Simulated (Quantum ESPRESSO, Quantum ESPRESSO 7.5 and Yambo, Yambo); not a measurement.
# Sb (buckled honeycomb monolayer): the gap under biaxial strain

Aim: the gap of Sb (buckled honeycomb monolayer) under biaxial strain, by PBE and G0W0.

Main program and level: Quantum ESPRESSO 7.5 and Yambo 5.3.0; PBE and many-body steps on it, plane waves.

## 1. Starting point

The cell holds 2 atoms: 2 Sb. Its edges and angles: a = 4.136 Å, b = 4.136 Å, c = 14.000 Å, α = 90.0°, β = 90.0°, γ = 120.0°. Vacuum lies along c.

The structure was relaxed with PBE. The runs that relaxed it are not among those shown. Spin-orbit coupling is left out unless a step names it.

## 2. Ground state

This step: Quantum ESPRESSO 7.5; DFT, PBE, plane waves, norm-conserving pseudopotentials.

The ground-state density comes first.

Contents of pw.in:

```
&control
  calculation = 'scf'
  prefix = 'x'
  outdir = 'o'
  pseudo_dir = 'pseudo'
/
&system
  ibrav = 0
  nat = 2
  ntyp = 1
  ecutwfc = 88.0
  nbnd = 28
  force_symmorphic = .true.
/
&electrons
  conv_thr = 1e-10
  electron_maxstep = 80
  mixing_beta = 0.5
/
ATOMIC_SPECIES
  Sb 121.76 Sb.upf
CELL_PARAMETERS angstrom
  4.1361780812 0.0000000002 0.0000000000
  -2.0680890408 3.5820352928 0.0000000000
  0.0000000000 0.0000000000 14.0000000000
ATOMIC_POSITIONS crystal
  Sb 0.3333333333 0.6666666667 0.4417690704
  Sb 0.6666666667 0.3333333333 0.5582309296
K_POINTS automatic
  9 9 1 0 0 0
```

On the command line:

```console
OMP_NUM_THREADS=1 mpirun -n 8 pw.x -nk 8 -in pw.in > pw.out
```

The program printed:

```text
Program PWSCF v.7.5 starts

     This program is part of the open-source Quantum ESPRESSO suite
     for quantum simulation of materials; please cite
         "P. Giannozzi et al., J. Phys.:Condens. Matter 21 395502 (2009);
         "P. Giannozzi et al., J. Phys.:Condens. Matter 29 465901 (2017);
         "P. Giannozzi et al., J. Chem. Phys. 152 154105 (2020);
     in publications or presentations arising from this work. More details at
     Message from routine setup:
[...]
The total energy is the sum of the following terms:
     one-electron contribution =   -2032.75721257 Ry
     hartree contribution      =     984.57563490 Ry
     xc contribution           =    -138.56970172 Ry
     ewald contribution        =     174.93062025 Ry

     convergence has been achieved in   9 iterations

     XML data file, charge density, pseudopotentials, collected wavefunctions

=------------------------------------------------------------------------------=
   JOB DONE.
=------------------------------------------------------------------------------=
[key lines of the parts left out:]
!    total energy              =   -1011.82065914 Ry
```

Run time: 25 s. Hardware: 8 MPI ranks of Intel Xeon 6975P-C (Granite Rapids), shared host; peak memory 1.3 GiB; 3.3 min of CPU time.

This step gave:

* total energy: -13766.5214 eV
* gap: 1.341 eV
* k of the valence top: 0, 0, 0
* k of the conduction bottom: 0, 0.3333, 0
* least direct gap: 1.566 eV

The gap is indirect, with the least direct gap 0.23 eV higher.

## 3. Empty states on the mesh, 6×6×1 mesh, 120 bands

The sums over transitions need many empty states on a uniform mesh; this step solves for them.

pw.in: that of step 2 with these lines changed.

```diff
@@ -1,3 +1,3 @@
 &control
-  calculation = 'scf'
+  calculation = 'nscf'
   prefix = 'x'
@@ -11,3 +11,3 @@
   ecutwfc = 88.0
-  nbnd = 28
+  nbnd = 120
   force_symmorphic = .true.
@@ -15,5 +15,6 @@
 &electrons
-  conv_thr = 1e-10
+  conv_thr = 1e-9
   electron_maxstep = 80
-  mixing_beta = 0.5
+  diago_full_acc = .true.
+  diago_thr_init = 5e-6
 /
@@ -29,2 +30,2 @@
 K_POINTS automatic
-  9 9 1 0 0 0
+  6 6 1 0 0 0
```

On the command line:

```console
OMP_NUM_THREADS=1 mpirun -n 8 pw.x -nk 4 -in pw.in > pw.out
```

The program printed:

```text
[banner, memory and clock lines left out]
Program PWSCF v.7.5 starts

     Atomic positions and unit cell read from directory:
     o/x.save/

     Message from routine setup:
     using ibrav=0 with symmetry is DISCOURAGED, use correct ibrav instead

     bravais-lattice index     =            0
     lattice parameter (alat)  =       7.8162  a.u.
     unit-cell volume          =    1399.7605 (a.u.)^3
     number of atoms/cell      =            2
     number of atomic types    =            1
     number of electrons       =        46.00
[...]
[... 3 further rows ...]
[...]
k =-0.0000 0.3849 0.0000 ( 19518 PWs)   bands (ev):

  -143.8393-143.8389 -96.8109 -96.8100 -96.8075 -96.8065 -96.7637 -96.7616
[...]
[... 3 further rows ...]
    31.2304  31.6224  31.6793  31.8460  32.3269  32.6627  32.7705  32.8115
    33.3553  33.6749  33.9115  34.2591  34.3915  34.8215  35.1940  35.4289

          k = 0.0000-0.5774 0.0000 ( 19516 PWs)   bands (ev):

     [... further k-points ...]

     highest occupied, lowest unoccupied level (ev):    -0.1418    1.1990

     XML data file, pseudopotentials, collected wavefunctions
```

Run time: 22 s. Hardware: 8 MPI ranks; peak memory 1.3 GiB.

This step gave:

| Property | Result |
| --- | --- |
| gap | 1.341 eV |
| k of the valence top | 0, 0, 0 |
| k of the conduction bottom | 0, 0.3333, 0 |
| least direct gap | 1.566 eV |
| k points computed | 7 |
| lowest point of the top converged band, above the valence top | 34.24 eV |

On this mesh the gap is 1.341 eV.

## 4. Conversion and set-up

This step: Yambo 5.3.0; conversion and set-up on PBE, plane waves, norm-conserving pseudopotentials.

The states are converted to the many-body program's format and the q mesh is built.

On the command line:

```console
(cd o/x.save; p2y > p2y.log; mv SAVE ../..); yambo > setup.log
```

The program printed:

```text
 Yambo, version 5.3.0

 [02] CORE Variables Setup
 =========================

  [02.01] Unit cells
  ==================

  Cell kind             :  HCP
  Atoms in the cell     :  Sb
  number of Sb atoms    :  2

  List of atomic masses
  Mass of Sb    :  121.7600

  List of atomic coordinates    : [cc]
  Sb1       : -0.64278E-09   4.5127       11.688      order 1
  Sb2       :   3.90812   2.25636  14.76865  order 2

  Alat factors          :   7.81624   6.76907  26.45617 [a.u.]
  Direct lattice volume :   1399.76    [a.u.]
  Direct lattice vectors:  A[ 1 ]  A[ 2 ]  A[ 3 ]
[...]
BZ  Q-points                                      :   36

 K/Q-points units:
 rlu = crystal or reduced units; cc = cartesian coordinates; iku = interal k-units

 Q [1]          [rlu]:  0.000000  0.000000  0.000000
 Q [2]          [rlu]:  0.10434E-16  0.16667       0.0000
 Q [3]          [rlu]:  0.20867E-16  0.33333       0.0000
 Q [4]          [rlu]: -0.31301E-16 -0.50000       0.0000
 Q [5]          [rlu]:  0.166667  0.166667  0.000000
 Q [6]          [rlu]:  0.166667  0.333333  0.000000
 Q [7]          [rlu]:  0.333333  0.333333  0.000000

  [03.01] X indexes
  =================

   [03.01.01] Sigma indexes
   ========================

 [06] Game Over & Game summary
```

## 5. G0W0, strain +0 %

G0W0 replaces the xc potential by the self-energy, built once from these orbitals. Only a window of levels is corrected, while the sums run over the empty bands that the input names.

This step: G0W0 on PBE, plane waves, norm-conserving pseudopotentials.

Contents of gw1.in:

```
HF_and_locXC
gw0
dyson
ppa
em1d
rim_cut
rim_w
RandQpts= 3000000
RandGvec= 100 RL
CUTGeo= "slab z"
RandGvecW= 9 RL
EXXRLvcs= 88 Ry
VXCRLvcs= 352 Ry
Chimod= "HARTREE"
% BndsRnXp
 1 | 120 |
%
NGsBlkXp= 8 Ry
% LongDrXp
 1 | 1 | 0 |
%
% GbndRnge
 1 | 120 |
%
DysSolver= "n"
ExtendOut
PPAPntXp= 27.21138 eV
% QPkrange
 1 | 1 | 22 | 25 |
 3 | 3 | 22 | 25 |
%
```

On the command line:

```console
OMP_NUM_THREADS=2 mpirun -n 4 yambo -F gw1.in -J gw1 -C gw1 > gw1.log
```

The program printed:

```text
 Yambo, version 5.3.0

 [02] CORE Variables Setup
 =========================

  [... cell, symmetries and grids as in the set-up ...]

  [02.05] Energies & Occupations
  ==============================

  [X] === General ===
  [X] Electronic Temperature                        :  0.000000  0.000000 [eV K]
  [X] Bosonic    Temperature                        :  0.000000  0.000000 [eV K]
  [X] Finite Temperature mode                       : no
  [X] El. density                                   :  0.22177E+24 [cm-3]
  [X] Fermi Level                                   : -0.141805 [eV]

  [X] === Gaps and Widths ===
  [X] Conduction Band Min                           :  1.340774 [eV]
  [X] Valence Band Max                              :  0.000000 [eV]
  [X] Filled Bands                                  :  23
  [X] Empty Bands                                   :   24  120
  [X] Direct Gap                                    :  1.566464 [eV]
  [X] Direct Gap localized at k                     :  1
  [X] Indirect Gap                                  :  1.340774 [eV]
  [X] Indirect Gap between kpts                     :  1  3
  [X] Last valence band width                       :  1.735337 [eV]
  [X] 1st conduction band width                     :  0.892510 [eV]

 [03] Transferred momenta grid and indexing
 ==========================================

 IBZ Q-points                                      :   7
 BZ  Q-points                                      :   36

 K/Q-points units:
 rlu = crystal or reduced units; cc = cartesian coordinates; iku = interal k-units

 Q [1]          [rlu]:  0.000000  0.000000  0.000000
 Q [2]          [rlu]:  0.10434E-16  0.16667       0.0000
 Q [3]          [rlu]:  0.20867E-16  0.33333       0.0000
 Q [4]          [rlu]: -0.31301E-16 -0.50000       0.0000
 Q [5]          [rlu]:  0.166667  0.166667  0.000000
 Q [6]          [rlu]:  0.166667  0.333333  0.000000
 Q [7]          [rlu]:  0.333333  0.333333  0.000000

 [04] Coloumb potential Random Integration (RIM)
 ===============================================

 Performing RIM of v_slab

  [04.01] RIM initialization
  ==========================

  * Diagonal components only detected *

  8 x (sBL volume)        :  0.039380 [a.u.]
  sBZ random points       :  3000000
  Points outside the sBZ  :  24000829
  RL volume               :  0.177209 [a.u.]
  Integrated volume       :  0.177203 [a.u.]

  [04.02] RIM integrals
  =====================

  Gamma point sphere radius             :  0.036325 [a.u.]
  Points outside the sphere             :  2398884
  [Int_sBZ(q=0) 1/q^2]*(Vol_sBZ)^(-1/3) =:  7.383989
                                 should be <:  7.795600

  Summary of Coulomb integrals for non-metallic bands |Q|[au] RIM/Bare

  Q [1] 0.100000E-4 0.947200 * Q [2] 0.154703 0.952990
  Q [5] 0.267954 1.009986 * Q [3] 0.309407 1.014047
  Q [6] 0.409307 1.014601 * Q [4] 0.464110 1.013102
[...]
<23|nlXC|23> = -13.64153  0.55440E-17 <23|lXC|23> = -12.64676  0.18882E-15
 <24|nlXC|24> = -7.892471  0.22541E-17 <24|lXC|24> = -11.39610 -0.37763E-15
[...]
Corrections @ K [3] :  [eV]
[...]
<24|nlXC|24> = -6.820270 -0.95184E-18 <24|lXC|24> = -9.888331  0.000000
 <25|nlXC|25> = -6.039157 -0.74615E-18 <25|lXC|25> = -9.850958  0.94408E-16

 [09] Dyson equation: Newton solver
 ==================================

  [09.01] RIM-W interpolation
  ===========================

  [WARNING] RIM-W works only for 2D semiconductors with slab cutoff
  Found compatible q grid: 2D
  q_min[ 1 ]:  0.16667      0.92569E-12   0.0000     [rlu]
   0.166667  0.083333  0.000000 [iku]
  q_min[ 2 ]:  0.10434E-16  0.16667       0.0000     [rlu]
  -0.93057E-11  0.16667       0.0000     [iku]
  G-vectors :  13
  G-vectors loaded:  139
  Number of interpolated frequencies:  2

  Evaluating coefficients q = 0
  Evaluating coefficients q = 0

  [09.02] RIM-W integrals
  =======================

  8 x (sBL volume)        :  0.039380 [a.u.]
  sBZ random points       :  3000000
  Points outside the sBZ  :  24000829
  RL volume               :  0.177209 [a.u.]
  Integrated volume       :  0.177203 [a.u.]

  [09.03] RIM integrals
  =====================

  Comparison between head Wc = W - v averages: < Wc > [au] RIM-W/RIM

   < -Wc [Q = 1] > 0.344378E-1 0.525073E-4 * < -Wc [Q = 2] > 0.005601 0.005449
   < -Wc [Q = 3] > 0.001110 0.001090 * < -Wc [Q = 4] > 0.380549E-3 0.376399E-3
   < -Wc [Q = 5] > 0.001607 0.001576 * < -Wc [Q = 6] > 0.543430E-3 0.538227E-3
   < -Wc [Q = 7] > 0.256399E-3 0.254786E-3

  Comparison between head Wc = W - v averages: < Wc > [au] RIM-W/RIM

   < -Wc [G = 1,G`=0] > 0.344378E-1 0.525073E-4 * < -Wc [G = 2,G`=0] >-0.001562 0.000000
   < -Wc [G = 3,G`=0] >-0.001562 0.000000 * < -Wc [G = 4,G`=0] > 0.196426E-4  0.00000
   < -Wc [G = 5,G`=0] > 0.196283E-4  0.00000 * < -Wc [G = 6,G`=0] > 0.686287E-4  0.00000
   < -Wc [G = 7,G`=0] > 0.686457E-4  0.00000 * < -Wc [G = 8,G`=0] >-0.473569E-5  0.00000
   < -Wc [G = 9,G`=0] >-0.520702E-5  0.00000 * < -Wc [G = 10,G`=0] >-0.472182E-5  0.00000
   < -Wc [G = 11,G`=0] >-0.491255E-5  0.00000 * < -Wc [G = 12,G`=0] >-0.517254E-5  0.00000
   < -Wc [G = 13,G`=0] >-0.488974E-5  0.00000

 [10] G0W0 (W PPA)
 =================

 [  GW  ] Bands range     :    1  120
 [GW/PPA] G damping       :  0.100000 [eV]

 QP @ state[ 1 ] K range:  1  1
 QP @ state[ 1 ] b range:  22  25
 QP @ state[ 2 ] K range:  3  3
 QP @ state[ 2 ] b range:  22  25

  Sc/G bands                                       :    1  120
  Sc/G damping                                     :  0.100000 ev
  Sc bands terminator                              : no
  Sx RL components                                 :  19561

  QP @ state[ 1 ] K range                          :  1  1
  QP @ state[ 1 ] b range                          :  22  25
  QP @ state[ 2 ] K range                          :  3  3
  QP @ state[ 2 ] b range                          :  22  25
  GF energies kind                                 : Perdew, Burke & Ernzerhof(X)+Perdew, Burke & Ernzerhof(C)
  GF WF`s kind                                     : Perdew, Burke & Ernzerhof(X)+Perdew, Burke & Ernzerhof(C)
  Xs energies kind                                 : Perdew, Burke & Ernzerhof(X)+Perdew, Burke & Ernzerhof(C)
  Xs WF`s kind                                     : Perdew, Burke & Ernzerhof(X)+Perdew, Burke & Ernzerhof(C)

 [14] Game Over & Game summary
```

This step gave:

| Item | Value |
| --- | --- |
| G0W0 gap on the points computed | 2.130 eV |
| starting gap on the mesh | 1.341 eV |
| k of the valence top | 0, 0, 0 |
| k of the conduction bottom | 0, 0.3333, 0 |
| least direct G0W0 gap on the computed points | 2.599 eV |
| Z at the valence top | 0.7331 |
| Z at the conduction bottom | 0.7382 |

The gap on the mesh goes from 1.34 eV to 2.13 eV, a correction of +0.79 eV.

## 6. Excitons, strain +0 %

Optical absorption needs the electron-hole interaction, solved here in a basis of vertical transitions on the mesh.

This step: Bethe-Salpeter equation on PBE with a scissors shift, plane waves, norm-conserving pseudopotentials.

Contents of bse2.in:

```
optics
bss
bse
em1s
dipoles
rim_cut
rim_w
RandQpts= 3000000
RandGvec= 100 RL
CUTGeo= "slab z"
RandGvecW= 9 RL
Chimod= "HARTREE"
BSKmod= "SEX"
BSEmod= "resonant"
BSSmod= "d"
BSENGexx= 30 Ry
BSENGBlk= 4 Ry
% BSEQptR
 1 | 1 |
%
% BSEBands
 21 | 26 |
%
% BEnRange
 0 | 5 | eV
%
% BDmRange
 0.05 | 0.05 | eV
%
BEnSteps= 101
% BLongDir
 1 | 0 | 0 |
%
% BndsRnXs
 1 | 47 |
%
NGsBlkXs= 4 Ry
% LongDrXs
 1 | 1 | 0 |
%
% KfnQP_E
 1.032 | 1.0 | 1.0 |
%
WRbsWF
FFTGvecs= 40 Ry
```

On the command line:

```console
OMP_NUM_THREADS=2 mpirun -n 4 yambo -F bse2.in -J bse2 -C bse2 > bse2.log
```

The program printed:

```text
 Yambo, version 5.3.0

 [02] CORE Variables Setup
 =========================

  [... cell, symmetries and grids as in the set-up ...]

  [02.05] Energies & Occupations
  ==============================

  [X] === General ===
  [X] Electronic Temperature                        :  0.000000  0.000000 [eV K]
  [X] Bosonic    Temperature                        :  0.000000  0.000000 [eV K]
  [X] Finite Temperature mode                       : no
  [X] El. density                                   :  0.22177E+24 [cm-3]
[...]
< -Wc [G = 9,G`=0] >-0.542530E-5  0.00000 * < -Wc [G = 10,G`=0] >-0.475155E-5  0.00000
     < -Wc [G = 11,G`=0] >-0.495395E-5  0.00000 * < -Wc [G = 12,G`=0] >-0.538832E-5  0.00000
     < -Wc [G = 13,G`=0] >-0.493003E-5  0.00000

    [09.01.05.04] Screened interaction header I/O
    =============================================

    [09.01.05.05] Main kernel loop
    ==============================

    [09.01.05.06] Wave-Function Phases
    ==================================

    [BSE] WF phases found       :  73.80952 [o/o]

   [09.01.06] BSE solver(s) @q1
   ============================

   [09.01.07] Diago Solver @q1
   ===========================

 [12] Game Over & Game summary
```

This step gave:

* transitions in the window: 324
* direct gap of the transition levels: 2.598 eV
* lowest state: 1.795 eV
* first strong exciton (over a fiftieth of the strongest listed): 1.795 eV
* binding of the lowest state below the direct gap: 0.8030 eV

The lowest state lies at 1.795 eV, 0.803 eV under the direct gap.

## 7. G0W0, strain -1 %

This step: G0W0 on PBE, plane waves, norm-conserving pseudopotentials.

The cell differs from the one that the last finished run ended in (a 4.136 → 4.095 Å, b 4.136 → 4.095 Å).

gw7.in, as its differences from gw1.in of step 5:

```diff
@@ -17,3 +17,3 @@
 %
-NGsBlkXp= 8 Ry
+NGsBlkXp= 551 RL
 % LongDrXp
```

On the command line:

```console
OMP_NUM_THREADS=2 mpirun -n 4 yambo -F gw7.in -J gw7 -C gw7 > gw7.log
```

The program printed:

```text
 Yambo, version 5.3.0

 [02] CORE Variables Setup
 =========================

  [... cell, symmetries and grids as in the set-up ...]

  [02.05] Energies & Occupations
  ==============================

  [X] === General ===
  [X] Electronic Temperature                        :  0.000000  0.000000 [eV K]
  [X] Bosonic    Temperature                        :  0.000000  0.000000 [eV K]
  [X] Finite Temperature mode                       : no
  [X] El. density                                   :  0.22627E+24 [cm-3]
[...]
QP @ state[ 1 ] b range                          :  22  25
  QP @ state[ 2 ] K range                          :  3  3
  QP @ state[ 2 ] b range                          :  22  25
  GF energies kind                                 : Perdew, Burke & Ernzerhof(X)+Perdew, Burke & Ernzerhof(C)
  GF WF`s kind                                     : Perdew, Burke & Ernzerhof(X)+Perdew, Burke & Ernzerhof(C)
  Xs energies kind                                 : Perdew, Burke & Ernzerhof(X)+Perdew, Burke & Ernzerhof(C)
  Xs WF`s kind                                     : Perdew, Burke & Ernzerhof(X)+Perdew, Burke & Ernzerhof(C)

 [14] Game Over & Game summary
```

This step gave:

| Item | Value |
| --- | --- |
| G0W0 gap on the points computed | 2.014 eV |
| starting gap on the mesh | 1.238 eV |
| k of the valence top | 0, 0, 0 |
| k of the conduction bottom | 0, 0.3333, 0 |
| least direct G0W0 gap on the computed points | 2.657 eV |

The gap on the mesh goes from 1.24 eV to 2.01 eV, a correction of +0.78 eV.

Ground state, empty states and screening of this cell were made anew, as for the first cell; those steps are not shown. 

## 8. Excitons, strain -1 %

This step: Bethe-Salpeter equation on PBE with a scissors shift, plane waves, norm-conserving pseudopotentials.

bse8.in is the same as bse2.in of step 6.

On the command line:

```console
OMP_NUM_THREADS=2 mpirun -n 4 yambo -F bse8.in -J bse8 -C bse8 > bse8.log
```

The program printed:

```text
 Yambo, version 5.3.0

 [02] CORE Variables Setup
 =========================

  [... cell, symmetries and grids as in the set-up ...]

  [02.05] Energies & Occupations
  ==============================

  [X] === General ===
  [X] Electronic Temperature                        :  0.000000  0.000000 [eV K]
  [X] Bosonic    Temperature                        :  0.000000  0.000000 [eV K]
  [X] Finite Temperature mode                       : no
  [X] El. density                                   :  0.22627E+24 [cm-3]
[...]
< -Wc [G = 9,G`=0] >-0.507175E-5  0.00000 * < -Wc [G = 10,G`=0] >-0.439335E-5  0.00000
     < -Wc [G = 11,G`=0] >-0.459791E-5  0.00000 * < -Wc [G = 12,G`=0] >-0.503561E-5  0.00000
     < -Wc [G = 13,G`=0] >-0.457470E-5  0.00000

    [09.01.05.04] Screened interaction header I/O
    =============================================

    [09.01.05.05] Main kernel loop
    ==============================

    [09.01.05.06] Wave-Function Phases
    ==================================

    [BSE] WF phases found       :  73.80952 [o/o]

   [09.01.06] BSE solver(s) @q1
   ============================

   [09.01.07] Diago Solver @q1
   ===========================

 [12] Game Over & Game summary
```

Numbers from this step:

```yaml
transitions_in_the_window: 324
direct_gap_of_the_transition_levels: 2.657 eV
lowest_state: 1.859 eV
first_strong_exciton_over_a_fiftieth_of_the_strongest_listed: 1.859 eV
binding_of_the_lowest_state_below_the_direct_gap: 0.7979 eV
```

The lowest state lies at 1.859 eV, 0.798 eV under the direct gap.

[end of part 1 of 2]

[Paths, hosts, dates, memory and timing lines, banners, echoed tables and standing remarks are left out of the program output.]

[Logs are printed without paths, hosts, clocks, repeated set-up lines and the standing remarks that a program may print on its own settings, such as how far it seeks lower states.]

[Runs of the session that timed out or met a known fault of the program may be left out.]

[Hosts, paths, dates, database ids (printed as entryN), source tags and the programs' standing remarks are cut or masked in the printed files.]
